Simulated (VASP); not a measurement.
# GaP in VASP: further runs

One slab, GaP, is run at these levels: PBE+D3(BJ); tasks: single point.

Everything below comes from runs of VASP 6.6.1. Logs are shortened: lines on timing, memory, paths and dates and some standing lists are left out, and cuts for length are marked.

## 1. The cell of the first run

The cell holds a slab with vacuum, 4 atoms: a = 3.881 Å, b = 3.881 Å, c = 18.294 Å, α = 90.00°, β = 90.00°, γ = 120.00°.

The cell was built by a generator and needn't be a form met in nature.

## 2. Single point, PBE+D3(BJ) (upper layer slid by (1/6, 2/6) of the cell)

Contents of INCAR:

```
  PREC = Accurate
  ENCUT = 520
  EDIFF = 1E-6
  ISMEAR = 0
  SIGMA = 0.05
  LREAL = F
  LASPH = T
  NELM = 100
  ALGO = Fast
  ISIF = 2
  LWAVE = F
  LCHARG = F
  LDIPOL = T
  IDIPOL = 3
  DIPOL = 0.5 0.5 0.368
  GGA = PE
  IVDW = 12
  NBANDS = 26
```

Contents of KPOINTS:

```
Automatic mesh
0
Gamma
  9 9 1
```

Contents of POSCAR:

```
GaP
1.0
    3.8812078870      0.0000000000      0.0000000000
   -1.9406039435      3.3612246275      0.0000000000
    0.0000000000      0.0000000000     18.2936108816
Ga P
2 2
Direct
    0.3333333333      0.6666666667      0.2676784519
    0.8333333333      0.6666666667      0.4894392332
    0.6666666667      0.3333333333      0.2459875215
    0.5000000000      1.0000000000      0.4677483027
```

Potentials or basis: VASP PAW PBE potentials, release 64 (Ga_d, P).

The run is started by

```console
cat potpaw_PBE.64/Ga_d/POTCAR potpaw_PBE.64/P/POTCAR > POTCAR
mpirun -np 1 vasp_std > vasp.out
```

OUTCAR:

```text
PREC = Accurate
   ENCUT = 520
   EDIFF = 1E-6
   ISMEAR = 0
   LREAL = F
   LASPH = T
   NELM = 100
   ISIF = 2
   GGA = PE
   IVDW = 12
 IVDW          = 12

 ion  position               nearest neighbor table
   1  0.333  0.667  0.268-   3 2.28   3 2.28   3 2.28
   2  0.833  0.667  0.489-   4 2.28   4 2.28   4 2.28
   3  0.667  0.333  0.246-   1 2.28   1 2.28   1 2.28
   4  0.500  0.000  0.468-   2 2.28   2 2.28   2 2.28

  LATTYP: Found a hexagonal cell.
 ALAT       =     3.8812078870
 C/A-ratio  =     4.7133808377

  Lattice vectors:

 A1 = (   3.8812078870,   0.0000000000,   0.0000000000)
 A2 = (  -1.9406039435,   3.3612246275,   0.0000000000)
 A3 = (   0.0000000000,   0.0000000000,  18.2936108816)

Analysis of symmetry for initial positions (statically):
=====================================================================
 Subroutine PRICEL returns:
 Original cell was already a primitive cell.

 Routine SETGRP: Setting up the symmetry group for a
 hexagonal supercell.

 Subroutine GETGRP returns: Found  2 space group operations
 (whereof  2 operations were pure point group operations)
 out of a pool of 24 trial point group operations.

The static configuration has the point symmetry C_1h.

Analysis of symmetry for dynamics (positions and initial velocities):
=====================================================================
 Subroutine PRICEL returns:
 Original cell was already a primitive cell.

 Routine SETGRP: Setting up the symmetry group for a
 hexagonal supercell.

 Subroutine GETGRP returns: Found  2 space group operations
 (whereof  2 operations were pure point group operations)
 out of a pool of 24 trial point group operations.

The dynamic configuration has the point symmetry C_1h.

 Subroutine INISYM returns: Found  2 space group operations
 (whereof  2 operations are pure point group operations),
 and found     1 'primitive' translations

----------------------------------------------------------------------------------------

                                     Primitive cell

  volume of cell :     238.6513

  direct lattice vectors                    reciprocal lattice vectors
     3.881207887  0.000000000  0.000000000     0.257651749  0.148755307  0.000000000
    -1.940603943  3.361224627  0.000000000     0.000000000  0.297510613  0.000000000
     0.000000000  0.000000000 18.293610882     0.000000000  0.000000000  0.054663894

  length of vectors
     3.881207887  3.881207887 18.293610882     0.297510613  0.297510613  0.054663894

  position of ions in fractional coordinates (direct lattice)
     0.333333333  0.666666667  0.267678452
     0.833333333  0.666666667  0.489439233
     0.666666667  0.333333333  0.245987521
     0.500000000  0.000000000  0.467748303

  ion indices of the primitive-cell ions
   primitive index   ion index
                 1           1
                 2           2
                 3           3
                 4           4

----------------------------------------------------------------------------------------

 KPOINTS: Automatic mesh

Automatic generation of k-mesh.
 Grid dimensions read from file:
 generate k-points for:    9    9    1

 Generating k-lattice:

  Cartesian coordinates                     Fractional coordinates (reciprocal lattice)
     0.028627972  0.016528367  0.000000000     0.111111111 -0.000000000  0.000000000
     0.000000000  0.033056735  0.000000000     0.000000000  0.111111111  0.000000000
     0.000000000  0.000000000  0.054663894     0.000000000  0.000000000  1.000000000

  Length of vectors
     0.033056735  0.033056735  0.054663894

  Shift w.r.t. Gamma in fractional coordinates (k-lattice)
     0.000000000  0.000000000  0.000000000

 Subroutine IBZKPT returns following result:
 ===========================================

 Found     25 irreducible k-points:

 Following reciprocal coordinates:
            Coordinates               Weight
  0.000000  0.000000  0.000000      1.000000
  0.111111 -0.000000  0.000000      4.000000
  0.000000  0.111111  0.000000      2.000000
  0.222222  0.000000  0.000000      4.000000
  0.000000  0.222222  0.000000      2.000000
  0.333333  0.000000  0.000000      4.000000
[... 16 lines left out ...]
 -0.222222 -0.444444  0.000000      4.000000
  0.444444  0.333333  0.000000      4.000000
   k-points           NKPTS =     25   k-points in BZ     NKDIM =     25   number of bands    NBANDS=     26
   number of dos      NEDOS =    301   number of ions     NIONS =      4
   total plane-waves  NPLWV = 126000
   dimension x,y,z NGX =    30 NGY =   30 NGZ =  140
   dimension x,y,z NGXF=    60 NGYF=   60 NGZF=  280
   ions per type =               2   2
   NGX,Y,Z   is equivalent  to a cutoff of  12.85, 12.85, 12.72 a.u.
   NGXF,Y,Z  is equivalent  to a cutoff of  25.70, 25.70, 25.45 a.u.
 SYSTEM =  unknown system
   PREC   = accura    normal or accurate (medium, high low for compatibility)
   ISTART =      0    job   : 0-new  1-cont  2-samecut
   ICHARG =      2    charge: 1-file 2-atom 10-const
   ISPIN  =      1    spin polarized calculation?
   LNONCOLLINEAR =      F non collinear calculations
   LSORBIT =      F    spin-orbit coupling
   LASPH  =      T    aspherical Exc in radial PAW
   ENCUT  =  520.0 eV  38.22 Ry    6.18 a.u.   7.22  7.22 34.01*2*pi/ulx,y,z
   NELM   =    100;   NELMIN=  2; NELMDL= -5     # of ELM steps
   EDIFF  = 0.1E-05   stopping-criterion for ELM
   LREAL  =      F    real-space projection
   EDIFFG = 0.1E-04   stopping-criterion for IOM
   NSW    =      0    number of steps for IOM
   IBRION =     -1    ionic relax: 0-MD 1-quasi-New 2-CG
   NFREE  =      0    steps in history (QN), initial steepest desc. (CG)
   ISIF   =      2    stress and relaxation
   ISYM   =      2    0-nonsym 1-usesym 2-fastsym
   POTIM  = 0.5000    time-step for ionic-motion
   TEBEG  =    0.0;   TEEND  =   0.0 temperature during run
   PSTRESS=    0.0 pullay stress
   NELECT =      36.0000    total number of electrons
   NUPDOWN=      -1.0000    fix difference up-down
   EMIN   =  10.00;   EMAX   =-10.00  energy-range for DOS
   EFERMI =   0.00;   METHOD = LEGACY
   ISMEAR =     0;   SIGMA  =   0.05  broadening in eV -4-tet -1-fermi 0-gaus
   EFERMI_NEDOS =   21; number of points for ismear=-14 and -15
   IALGO  =     68    algorithm
   IMIX   =      4    mixing-type and parameters
     AMIX     =   0.40;   BMIX     =  1.00
     AMIX_MAG =   1.60;   BMIX_MAG =  1.00
  volume/ion in A,a.u.               =      59.66       402.62
  Fermi-wavevector in a.u.,A,eV,Ry     =   0.871474  1.646847 10.333172  0.759467
  Thomas-Fermi vector in A             =   1.990587
   LORBIT       =      0    0 simple, 1 ext, 2 COOP (PROOUT), +10 PAW based schemes
   GGA     = PE    functional components
   LHFCALC =     F    Hartree Fock is set to
   AEXX    =    0.0000 exact exchange contribution
   IVDW    =    12    specifies the selected vdW correction
   LEPSILON=     F    determine dielectric tensor
   LRPA    =     F    only Hartree local field effects (RPA)
 non-spin polarized calculation
 RMM-DIIS sequential band-by-band and
 Gauss-broadening in eV      SIGMA  =   0.05
  energy-cutoff  :      520.00
  volume of cell :      238.65
 maximum number of plane-waves:      6471
 NGX is ok and might be reduce to    30
   NGX = 15   NGY = 15   NGZ = 69

 number of electron      36.0000005 magnetization

 dipolmoment           0.000000      0.000000     -0.119725 electrons x Angstroem

 Free energy of the ion-electron system (eV)
  ---------------------------------------------------
  ext. energy  EPLUGINS =         0.00000000
  ---------------------------------------------------
  free energy    TOTEN  =       -16.51967083 eV

  energy without entropy =      -16.51967083  energy(sigma->0) =      -16.51967083

 E-fermi :  -1.3865     XC(G=0):  -4.2498

 val. band max:       -1.6468141076   @ k =   0.3333   0.3333   0.0000
 cond. band min:      -0.7513940277   @ k =   0.0000   0.0000   0.0000
 fundamental gap:      0.8954200799
 Fermi energy:        -1.3865184074

 k-point     1 :       0.0000    0.0000    0.0000
  band No.  band energies     occupation
      1     -17.0649      2.00000
      2     -16.9333      2.00000
      3     -16.9320      2.00000
      4     -16.8727      2.00000
      5     -16.8703      2.00000
      6     -16.1975      2.00000
[... 18 lines left out ...]
     25       3.2029      0.00000
     26       3.2093      0.00000

 k-point     2 :       0.1111   -0.0000    0.0000
  band No.  band energies     occupation
      1     -17.0584      2.00000
      2     -16.9364      2.00000
      3     -16.9282      2.00000
      4     -16.8732      2.00000
      5     -16.8698      2.00000
      6     -16.1909      2.00000
[... 18 lines left out ...]
     25       3.2244      0.00000
     26       3.7084      0.00000

 k-point     3 :       0.0000    0.1111    0.0000
  band No.  band energies     occupation
      1     -17.0582      2.00000
      2     -16.9355      2.00000
      3     -16.9292      2.00000
      4     -16.8747      2.00000
      5     -16.8684      2.00000
      6     -16.1909      2.00000
[... 18 lines left out ...]
     25       3.2494      0.00000
     26       3.7069      0.00000

 k-point     4 :       0.2222    0.0000    0.0000
  band No.  band energies     occupation
      1     -17.0446      2.00000
      2     -16.9431      2.00000
      3     -16.9197      2.00000
      4     -16.8778      2.00000
      5     -16.8632      2.00000
      6     -16.1768      2.00000
[... 18 lines left out ...]
     25       4.1777      0.00000
     26       4.6835      0.00000

 k-point     5 :       0.0000    0.2222    0.0000
  band No.  band energies     occupation
      1     -17.0440      2.00000
      2     -16.9428      2.00000
      3     -16.9206      2.00000
      4     -16.8795      2.00000
      5     -16.8615      2.00000
      6     -16.1769      2.00000
[... 18 lines left out ...]
     25       3.9878      0.00000
     26       4.4303      0.00000

 k-point     6 :       0.3333    0.0000    0.0000
  band No.  band energies     occupation
      1     -17.0350      2.00000
      2     -16.9465      2.00000
      3     -16.9134      2.00000
      4     -16.8828      2.00000
      5     -16.8518      2.00000
      6     -16.1667      2.00000
[... 427 lines left out ...]
 k-point    21 :      -0.4444    0.2222    0.0000
  band No.  band energies     occupation
      1     -17.0221      2.00000
      2     -16.9528      2.00000
      3     -16.9136      2.00000
      4     -16.8820      2.00000
      5     -16.8519      2.00000
      6     -16.1535      2.00000
[... 18 lines left out ...]
     25       4.1570      0.00000
     26       4.7077      0.00000

 k-point    22 :       0.3333    0.2222    0.0000
  band No.  band energies     occupation
      1     -17.0129      2.00000
      2     -16.9547      2.00000
      3     -16.9143      2.00000
      4     -16.8833      2.00000
      5     -16.8489      2.00000
      6     -16.1446      2.00000
[... 18 lines left out ...]
     25       4.8420      0.00000
     26       5.5625      0.00000

 k-point    23 :      -0.2222   -0.4444    0.0000
  band No.  band energies     occupation
      1     -17.0120      2.00000
      2     -16.9553      2.00000
      3     -16.9144      2.00000
      4     -16.8840      2.00000
      5     -16.8483      2.00000
      6     -16.1446      2.00000
[... 18 lines left out ...]
     25       4.8468      0.00000
     26       5.5937      0.00000

 k-point    24 :       0.4444    0.3333    0.0000
  band No.  band energies     occupation
      1     -17.0132      2.00000
      2     -16.9547      2.00000
      3     -16.9141      2.00000
      4     -16.8828      2.00000
      5     -16.8492      2.00000
      6     -16.1446      2.00000
[... 18 lines left out ...]
     25       4.9660      0.00000
     26       5.6898      0.00000

 [... further k-points ...]

------------------------ aborting loop because EDIFF is reached ----------------------------------------

 vacuum level on the upper side and lower side of the slab       (xc-potential included)        -0.812         0.797

 Edisp (eV)   -0.70919

 E8    (eV) :    -0.3096

  FORCE on cell =-STRESS in cart. coord.  units (eV):
  Direction    XX          YY          ZZ          XY          YZ          ZX
  --------------------------------------------------------------------------------------
  -------------------------------------------------------------------------------------
  Total      -0.28558    -0.08508    -0.24813     0.00000    -0.29080     0.00000
  in kB      -1.91726    -0.57116    -1.66578     0.00000    -1.95227     0.00000
  external pressure =       -1.38 kB  Pullay stress =        0.00 kB

 VOLUME and BASIS-vectors are now :
 -----------------------------------------------------------------------------
  energy-cutoff  :      520.00
  volume of cell :      238.65
      direct lattice vectors                 reciprocal lattice vectors
     3.881207887  0.000000000  0.000000000     0.257651749  0.148755307  0.000000000
    -1.940603943  3.361224627  0.000000000     0.000000000  0.297510613  0.000000000
     0.000000000  0.000000000 18.293610882     0.000000000  0.000000000  0.054663894

 POSITION                                       TOTAL-FORCE (eV/Angst)
 -----------------------------------------------------------------------------------
     -0.00000      2.24082      4.89681         0.000000      0.003795      0.095976
      1.94060      2.24082      8.95361        -0.000000      0.015679     -0.011409
      1.94060      1.12041      4.50000         0.000000      0.069828     -0.030138
      1.94060      0.00000      8.55681         0.000000     -0.089302     -0.054428
 -----------------------------------------------------------------------------------
    total drift:                               -0.000000     -0.000009      0.000442

  FREE ENERGIE OF THE ION-ELECTRON SYSTEM (eV)
  ---------------------------------------------------
  free  energy   TOTEN  =       -17.2288616371 eV

  energy  without entropy=      -17.2288616371  energy(sigma->0) =      -17.22886164

 vacuum level on the upper side and lower side of the slab         2.428         4.087
```

It took 3.7 min on 1 thread of Intel Xeon Platinum 8559C (Emerald Rapids), shared host; peak memory 0.42 GiB.

What came out:

| Property | Result |
| --- | --- |
| Free energy | -17.2289 eV |
| Largest force | 0.105 eV/Å |
| Band gap on the k mesh | 0.90 eV, indirect (least direct gap 1.27 eV) |
| Dispersion energy per atom | -0.177 eV |

Forces on the atoms (eV/Å):
```
Ga   0.000  0.004  0.096
Ga   0.000  0.016 -0.011
P    0.000  0.070 -0.030
P    0.000 -0.089 -0.054
```

## 3. Single point, PBE+D3(BJ) (upper layer slid by (4/6, 2/6) of the cell)

Contents of INCAR:

```
PREC = Accurate ; ENCUT = 520
EDIFF = 1E-6 ; ISMEAR = 0
SIGMA = 0.05 ; LREAL = False
LASPH = True ; NELM = 100
ALGO = Normal ; ISIF = 2
LWAVE = False ; LCHARG = False
LDIPOL = True ; IDIPOL = 3
DIPOL = 0.5 0.5 0.368 ; GGA = PE
IVDW = 12 ; NBANDS = 26
```

KPOINTS is that of step 2.

Contents of POSCAR:

```
GaP
1.0
    3.8812078870      0.0000000000      0.0000000000
   -1.9406039435      3.3612246275      0.0000000000
    0.0000000000      0.0000000000     18.2936108816
Ga P
2 2
Direct
    0.3333333333      0.6666666667      0.2676784519
    1.3333333333      0.6666666667      0.4894392332
    0.6666666667      0.3333333333      0.2459875215
    1.0000000000      1.0000000000      0.4677483027
```

Potentials or basis: VASP PAW PBE potentials, release 64 (Ga_d, P).

The run is started by

```console
cat potpaw_PBE.64/Ga_d/POTCAR potpaw_PBE.64/P/POTCAR > POTCAR
mpirun -np 1 vasp_std > vasp.out
```

Wall time 96 s (1 thread of Intel Xeon Platinum 8559C (Emerald Rapids), shared host); peak memory 0.36 GiB.

It converged, with:

```
Free energy                : -17.2441 eV
Largest force              : 0.092 eV/Å
Band gap on the k mesh     : 1.06 eV, indirect (least direct gap 1.14 eV)
Dispersion energy per atom : -0.177 eV
```

Forces on the atoms (eV/Å):
```
Ga   0.000  0.000  0.086
Ga   0.000  0.000 -0.014
P    0.000  0.000  0.020
P    0.000  0.000 -0.092
```

Levels at points of the mesh, in eV from the valence-band top:
```
           k point  band 14  band 15  band 16  band 17  band 18  band 19  band 20  band 21  band 22  band 23
(0.00, 0.00, 0.00)    -2.01    -1.12    -1.12    -0.40    -0.40     1.06     1.82     3.16     4.20     4.20
```
